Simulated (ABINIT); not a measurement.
# PtS (F-43m) in ABINIT: single point with PBE

Aim: the single point of PtS with PBE.

Program: ABINIT 10.8.3 (patched build). These are calculated values, not measurements. Logs are shortened: lines on timing, memory, paths and dates and some standing lists are left out, and cuts for length are marked. The log counts tension as positive stress, the text compression.

## (1) The crystal as given

It takes space group F-43m (No. 216, cubic). Conventional cell: a = 5.791 Å, b = 5.791 Å, c = 5.791 Å, α = 90.00°, β = 90.00°, γ = 90.00°. Around Pt (site symmetry -43m) lie 4 S at 2.51 Å. Around S (site symmetry -43m) lie 4 Pt at 2.51 Å.

The cell comes from a database or a generator and needn't be the stable form of this composition.

## (2) Single point, PBE

run.abi

```
# Pseudopotentials
pp_dirpath "./"
pseudos "Pt.upf, S.upf"

# Structure
acell 7.7379101831 7.7379101831 7.7379101831
rprim
     0.0000000000     0.7071067812     0.7071067812
     0.7071067812     0.0000000000     0.7071067812
     0.7071067812     0.7071067812     0.0000000000
ntypat 2
znucl 78 16
natom 2
typat 1 2
xred
     0.0000000000     0.0000000000     0.0000000000
     0.2500000000     0.2500000000     0.2500000000

# Plane-wave basis
ecut 35.0

# k points
kptopt 1
ngkpt 6 6 6
nshiftk 1
shiftk 0.0 0.0 0.0

# Exchange and correlation
ixc 11

# Bands and occupations
nband 16
occopt 3
tsmear 0.05 eV

# SCF cycle
nstep 100
tolvrs 1.0e-10

# Output
iomode 3
prtwf 0
prteig 0
prtebands 0
prtden 1
prtvha 1
prtvclmb 1
prtpot 1
prtelf 1
```

Potentials or basis: PseudoDojo NC SR PBE v0.4.1 standard.

The run is started by

```
mpirun --bind-to none -np 4 abinit run.abi > log 2>&1
```

run.abo:

```text
.Version 10.8.3 of ABINIT
 Symmetries : space group F-4 3 m (#216); Bravais cF (face-center cubic)
================================================================================
 Values of the parameters that define the memory need of the present run
     intxc =       0    ionmov =       0      iscf =       7    lmnmax =       8
     lnmax =       8     mgfft =      45  mpssoang =       4    mqgrid =    3001
     natom =       2  nloc_mem =       1    nspden =       1   nspinor =       1
    nsppol =       1      nsym =      24    n1xccc =    2501    ntypat =       2
    occopt =       3   xclevel =       2
       mpw =        3260          nfft =       91125          nkpt =          16
================================================================================
================================================================================

--------------------------------------------------------------------------------
------------- Echo of variables that govern the present computation ------------
--------------------------------------------------------------------------------
 -outvars: echo values of preprocessed input variables --------
            acell      7.7379101831E+00  7.7379101831E+00  7.7379101831E+00 Bohr
              amu      1.95080000E+02  3.20660000E+01
             ecut      3.50000000E+01 Hartree
              ixc          11
         kptrlatt        6    0    0      0    6    0      0    0    6
          kptrlen      4.64274611E+01
            natom           2
            nband          16
            ngfft          45      45      45
             nkpt          16
            nstep         100
             nsym          24
           ntypat           2
           occopt           3
        prtebands           0
           prteig           0
           prtelf           1
           prtpot           1
         prtvclmb           1
           prtvha           1
            prtwf           0
            rprim      0.0000000000E+00  7.0710678120E-01  7.0710678120E-01
                       7.0710678120E-01  0.0000000000E+00  7.0710678120E-01
                       7.0710678120E-01  7.0710678120E-01  0.0000000000E+00
          spgroup         216
           tolvrs      1.00000000E-10
           tsmear      1.83746611E-03 Hartree
            typat      1  2
           xangst      0.0000000000E+00  0.0000000000E+00  0.0000000000E+00
                       1.4477041641E+00  1.4477041641E+00  1.4477041641E+00
            xcart      0.0000000000E+00  0.0000000000E+00  0.0000000000E+00
                       2.7357643814E+00  2.7357643814E+00  2.7357643814E+00
             xred      0.0000000000E+00  0.0000000000E+00  0.0000000000E+00
                       2.5000000000E-01  2.5000000000E-01  2.5000000000E-01
            znucl       78.00000   16.00000

================================================================================

 chkinp: Checking input parameters for consistency.

================================================================================
== DATASET  1 ==================================================================

--- !DatasetInfo
iteration_state: {dtset: 1, }
dimensions: {natom: 2, nkpt: 16, mband: 16, nsppol: 1, nspinor: 1, nspden: 1, mpw: 3260, }
cutoff_energies: {ecut:  35.0, pawecutdg:  -1.0, }
electrons: {nelect:   2.40000000E+01, charge:   0.00000000E+00, occopt:   3.00000000E+00, tsmear:   1.83746611E-03, }
meta: {optdriver: 0, ionmov: 0, optcell: 0, iscf: 7, paral_kgb: 0, }
...

 Exchange-correlation functional for the present dataset will be:
  GGA: Perdew-Burke-Ernzerhof functional - ixc=11
  J.P.Perdew, K.Burke, M.Ernzerhof, PRL 77, 3865 (1996)

 Real(R)+Recip(G) space primitive vectors, cartesian coordinates (Bohr,Bohr^-1):
 R(1)=  0.0000000  5.4715288  5.4715288  G(1)= -0.0913821  0.0913821  0.0913821
 R(2)=  5.4715288  0.0000000  5.4715288  G(2)=  0.0913821 -0.0913821  0.0913821
 R(3)=  5.4715288  5.4715288  0.0000000  G(3)=  0.0913821  0.0913821 -0.0913821
 Unit cell volume ucvol=  3.2760917E+02 bohr^3
 Angles (23,13,12)=  6.00000000E+01  6.00000000E+01  6.00000000E+01 degrees

 getcut: wavevector=  0.0000  0.0000  0.0000  ngfft=  45  45  45
         ecut(hartree)=     35.000   => boxcut(ratio)=   2.13516

--- Pseudopotential description ------------------------------------------------
- pspini: atom type   1  psp file is ./Pt.upf
12 -101130 3 -1 1374                          pspcod,pspxc,lmax,lloc,mmax
     nproj     2     2     2     2

- pspini: atom type   2  psp file is ./S.upf
12 -101130 2 -1 1146                          pspcod,pspxc,lmax,lloc,mmax
     nproj     2     2     2     0

   8.53398939E+02                                ecore*ucvol(ha*bohr**3)
--------------------------------------------------------------------------------

================================================================================

--- !BeginCycle
iteration_state: {dtset: 1, }
solver: {iscf: 7, nstep: 100, nline: 4, wfoptalg: 0, }
tolerances: {tolvrs: 1.00E-10, }
...

     iter   Etot(hartree)      deltaE(h)  residm     vres2
 ETOT  1  -141.44711893024    -1.414E+02 1.226E-01 3.596E+02
 ETOT  2  -141.45783438168    -1.072E-02 3.345E-03 1.030E+03
 ETOT  3  -141.60899640147    -1.512E-01 2.159E-03 4.173E+00
 ETOT  4  -141.60953864921    -5.422E-04 8.573E-04 3.995E-01
 ETOT  5  -141.60956675882    -2.811E-05 7.756E-04 4.458E-02
 ETOT  6  -141.60957174938    -4.991E-06 1.628E-03 1.223E-03
 ETOT  7  -141.60957180838    -5.900E-08 5.171E-04 3.855E-04
 ETOT  8  -141.60957185347    -4.509E-08 6.156E-04 7.073E-06
 ETOT  9  -141.60957185417    -6.997E-10 2.641E-04 4.648E-07
 ETOT 10  -141.60957185421    -4.374E-11 1.990E-04 2.230E-09
 ETOT 11  -141.60957185423    -1.447E-11 1.169E-04 1.012E-11

 At SCF step   11       vres2   =  1.01E-11 < tolvrs=  1.00E-10 =>converged.

 Compute ELF
--------------------------------------------------------------------------------

 Compute kinetic energy density

 Compute gradient of the electron density
 Electron Localization Function (ELF) [min:0;max:1]
)     Maximum=    8.7478E-01  at reduced coord.    0.1778    0.1778    0.4667
)     Minimum=    1.6585E-06  at reduced coord.    0.2444    0.2444    0.2444
   Integrated=    9.5948E+01

--------------------------------------------------------------------------------
 End of ELF section

 Cartesian components of stress tensor (hartree/bohr^3)
  sigma(1 1)=  5.03629765E-04  sigma(3 2)=  0.00000000E+00
  sigma(2 2)=  5.03629765E-04  sigma(3 1)=  0.00000000E+00
  sigma(3 3)=  5.03629765E-04  sigma(2 1)=  0.00000000E+00

--- !ResultsGS
iteration_state: {dtset: 1, }
comment   : Summary of ground state results
lattice_vectors:
- [  0.0000000,   5.4715288,   5.4715288, ]
- [  5.4715288,   0.0000000,   5.4715288, ]
- [  5.4715288,   5.4715288,   0.0000000, ]
lattice_lengths: [   7.73791,    7.73791,    7.73791, ]
lattice_angles: [ 60.000,  60.000,  60.000, ] # degrees, (23, 13, 12)
lattice_volume:   3.2760917E+02
convergence: {deltae: -1.447E-11, res2:  1.012E-11, residm:  1.169E-04, diffor: null, }
etotal    :  -1.41609572E+02
entropy   :   0.00000000E+00
fermie    :   2.01457292E-01
cartesian_stress_tensor: # hartree/bohr^3
- [  5.03629765E-04,   0.00000000E+00,   0.00000000E+00, ]
- [  0.00000000E+00,   5.03629765E-04,   0.00000000E+00, ]
- [  0.00000000E+00,   0.00000000E+00,   5.03629765E-04, ]
pressure_GPa:  -1.4817E+01
xred      :
- [  0.0000E+00,   0.0000E+00,   0.0000E+00, Pt]
- [  2.5000E-01,   2.5000E-01,   2.5000E-01,  S]
cartesian_forces: # hartree/bohr
- [ -6.15149198E-30,  -6.15149198E-30,   1.84544759E-29, ]
- [  6.15149198E-30,   6.15149198E-30,  -1.84544759E-29, ]
force_length_stats: {min:   2.04021908E-29, max:   2.04021908E-29, mean:   2.04021908E-29, }
...

 Integrated electronic density in atomic spheres:
 ------------------------------------------------
 Atom  Sphere_radius  Integrated_density
    1        2.00000         14.50517484
    2        2.00000          3.73417614
================================================================================

 ----iterations are completed or convergence reached----

 Mean square residual over all n,k,spin=   82.435E-08; max=  11.692E-05
 reduced coordinates (array xred) for    2 atoms
       0.000000000000      0.000000000000      0.000000000000
       0.250000000000      0.250000000000      0.250000000000
 rms dE/dt=  9.5199E-29; max dE/dt=  1.3463E-28; dE/dt below (all hartree)
    1      -0.000000000000     -0.000000000000      0.000000000000
    2       0.000000000000      0.000000000000      0.000000000000

 cartesian coordinates (angstrom) at end:
    1      0.00000000000000     0.00000000000000     0.00000000000000
    2      1.44770416405132     1.44770416405132     1.44770416405132

 cartesian forces (hartree/bohr) at end:
    1     -0.00000000000000    -0.00000000000000     0.00000000000000
    2      0.00000000000000     0.00000000000000    -0.00000000000000
 frms,max,avg= 1.1779210E-29 1.8454476E-29   0.000E+00  0.000E+00  0.000E+00 h/b

 cartesian forces (eV/Angstrom) at end:
    1     -0.00000000000000    -0.00000000000000     0.00000000000000
    2      0.00000000000000     0.00000000000000    -0.00000000000000
 frms,max,avg= 6.0571135E-28 9.4896731E-28   0.000E+00  0.000E+00  0.000E+00 e/A
 length scales=  7.737910183100  7.737910183100  7.737910183100 bohr
              =  4.094725726133  4.094725726133  4.094725726133 angstroms
 Fermi (or HOMO) energy (hartree) =   0.20146   Average Vxc (hartree)=  -0.36380
 Eigenvalues (hartree) for nkpt=  16  k points:
 kpt#   1, nband= 16, wtk=  0.00463, kpt=  0.0000  0.0000  0.0000 (reduced coord)
  -3.40225   -1.71716   -1.71716   -1.71716   -0.30460    0.02024    0.02024    0.02024
   0.11618    0.11618    0.22160    0.26092    0.26092    0.26092    0.45222    0.45222
      occupation numbers for kpt#   1
   2.00000    2.00000    2.00000    2.00000    2.00000    2.00000    2.00000    2.00000
   2.00000    2.00000    0.00003    0.00000    0.00000    0.00000    0.00000    0.00000
 prteigrs : prtvol=0 or 1, do not print more k-points.

--- !EnergyTerms
iteration_state     : {dtset: 1, }
comment             : Components of total free energy in Hartree
kinetic             :  4.10090688970099E+01
hartree             :  3.75745018100973E+01
xc                  : -2.68200517060349E+01
Ewald energy        : -8.33299337020305E+01
psp_core            :  2.60492991399721E+00
local_psp           : -1.22072252687047E+02
non_local_psp       :  9.42484599041762E+00
internal            : -1.41608891483591E+02
'-kT*entropy'       : -6.80370637897037E-04
total_energy        : -1.41609571854229E+02
total_energy_eV     : -3.85339275585341E+03
band_energy         : -1.63989263987861E+01
...

 Cartesian components of stress tensor (hartree/bohr^3)
  sigma(1 1)=  5.03629765E-04  sigma(3 2)=  0.00000000E+00
  sigma(2 2)=  5.03629765E-04  sigma(3 1)=  0.00000000E+00
  sigma(3 3)=  5.03629765E-04  sigma(2 1)=  0.00000000E+00

-Cartesian components of stress tensor (GPa)         [Pressure= -1.4817E+01 GPa]
- sigma(1 1)=  1.48172993E+01  sigma(3 2)=  0.00000000E+00
- sigma(2 2)=  1.48172993E+01  sigma(3 1)=  0.00000000E+00
- sigma(3 3)=  1.48172993E+01  sigma(2 1)=  0.00000000E+00

== END DATASET(S) ==============================================================
================================================================================

 -outvars: echo values of variables after computation  --------
            acell      7.7379101831E+00  7.7379101831E+00  7.7379101831E+00 Bohr
           etotal     -1.4160957185E+02
            fcart     -6.1514919776E-30 -6.1514919776E-30  1.8454475933E-29
                       6.1514919776E-30  6.1514919776E-30 -1.8454475933E-29
            rprim      0.0000000000E+00  7.0710678120E-01  7.0710678120E-01
                       7.0710678120E-01  0.0000000000E+00  7.0710678120E-01
                       7.0710678120E-01  7.0710678120E-01  0.0000000000E+00
           strten      5.0362976518E-04  5.0362976518E-04  5.0362976518E-04
                       0.0000000000E+00  0.0000000000E+00  0.0000000000E+00
           xangst      0.0000000000E+00  0.0000000000E+00  0.0000000000E+00
                       1.4477041641E+00  1.4477041641E+00  1.4477041641E+00
             xred      0.0000000000E+00  0.0000000000E+00  0.0000000000E+00
                       2.5000000000E-01  2.5000000000E-01  2.5000000000E-01
 Calculation completed.
```

Wall time 12 s (4 MPI ranks of Arm Neoverse V1, shared host); peak memory 0.32 GiB.

Results:

| Property | Result |
| --- | --- |
| Free energy | -3853.3928 eV |
| Band gap on the k mesh | none (metal or under the smearing width) |
| Valence electrons inside the program's atomic spheres | Pt 14.51; S 3.73 |

Caveat: the cutoff is too short for stress, so the log's stress isn't used. Spin-orbit coupling is left out, which matters for the levels of Pt.
